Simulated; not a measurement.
# InP: a single-point run

The task is a single-point run on InP. The structure is shown as the input types it. The cell is built on a prototype (CsCl type) and needn't be the phase found in nature.

Computed with an electronic-structure code (density functional or hybrid calculation with the settings of its input, plane waves (as first typed), unless a step's input says otherwise).

12 further runs of the same task are left out: 5 for a known fault of the program, 7 that didn't finish.

### Step 1. The structure to begin with

Symmetry: Pm-3m, No. 221, cubic system. Conventional cell: a = 3.413 Å, b = 3.413 Å, c = 3.413 Å, α = 90.00°, β = 90.00°, γ = 90.00°. Around In (site symmetry m-3m) lie 8 P at 2.96 Å. P (site symmetry m-3m) is surrounded by 8 In at 2.96 Å.

Coordinates:

```
In P
1.0
     3.41342    0.00000    0.00000
     0.00000    3.41342    0.00000
     0.00000    0.00000    3.41342
In P
1 1
Direct
  0.00000 0.00000 0.00000
  0.50000 0.50000 0.50000
```

### Step 2. Running it

input.yaml reads:

```yaml
crystal:
  lattice:
    - [3.4134150559, 0.0, 0.0]
    - [0.0, 3.4134150559, 0.0]
    - [0.0, 0.0, 3.4134150559]
  atoms:
    - { symbol: In, position: [0.0, 0.0, 0.0] }
    - { symbol: P, position: [0.5, 0.5, 0.5] }
kpoints:
  mp_grid: { grid: [6, 6, 6] }
hamiltonian:
  xc: pbesol
scf:
  occupations: { method: fermi_dirac, width: 0.02 }
  n_extra_bands: 4
  max_iter: 57
output:
  forces: true
  stress: true
  eigenvalues: true
basis:
  ecutwfc: 40
```

Command:

```sh
$ dft run input.yaml --threads 4 --pin off --max-ram 3686MiB --backend cpu --events-out ev --progress --plain --runs-dir out
```

What happens when this is run?

The program finished normally, with warnings (cutoff below recommended). It gives a pressure of -370 GPa, which is large.

The suspect setting: basis.ecutwfc is 40. The cutoff lies far under what these potentials need. The potentials' recommended cutoff is 420 eV.

To check: delete basis.ecutwfc (the default then holds).

Of two timed runs behind this (inputs of 2 atoms), the shorter took 0.52 s of wall time and the longer 0.83 s, on 4 threads of Arm Neoverse N1. For example: PBEsol single point, 0.83 s. The hosts were shared, so the times are rough. The program was a development build.
